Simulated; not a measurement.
Level of theory: DFT PBE, scalar-relativistic, plane waves, PAW. Cutoff 420 eV, Γ-centred meshes of about 0.25 Å⁻¹ or finer for metals and 0.3 Å⁻¹ for insulators (2π included), Gaussian smearing. No spin polarisation.

A search over trial structures of K₃Li₃P₂ gave this relaxed cell.

Space group R-3m:H (No. 166). a = 5.896 Å, b = 5.896 Å, c = 21.536 Å, α = 90.00°, β = 90.00°, γ = 120.00°
```tsv
atom	site	symmetry	x	y	z
K	3b	-3m	0.6667	0.3333	0.8333
K	6c	3m	0.3333	0.6667	0.7695
Li	9e	.2/m	0.5000	0.0000	0.0000
P	6c	3m	0.0000	0.0000	0.7449
```

Question: Is this structure dynamically stable?

Answer: As far as tested, yes. The phonons on a 2×2×2 q mesh of the computed 8-atom cell show no imaginary mode. After random moves of the atoms it relaxes back. The optical modes at Γ run from 63 to 543 cm⁻¹ without the long-range field that lifts LO modes in polar insulators, and the highest mode on the mesh lies at 552 cm⁻¹. K on a site of symmetry -3m has 6 K at 3.67 Å, 6 P at 3.90 Å and 6 Li at 3.97 Å; K on a site of symmetry 3m has 4 P at 3.28–3.45 Å, 3 K at 3.67 Å, 6 Li at 3.69 Å and 4 K at 4.37–4.43 Å; Li is surrounded by 2 P at 2.39 Å, 4 Li at 2.95 Å, 4 K at 3.69 Å and 2 K at 3.97 Å; around P lie 3 Li at 2.39 Å, 4 K at 3.28–3.45 Å and 3 K at 3.90 Å.

Wall-clock times, where recorded: PBE cell relaxation (8 atoms), 50 s on one thread; PBE phonon run, 20 min on 3 threads. They ran on Arm Neoverse V2. Each time covers all that its run computed. The hosts were shared, so the times are rough. The program was a development build.
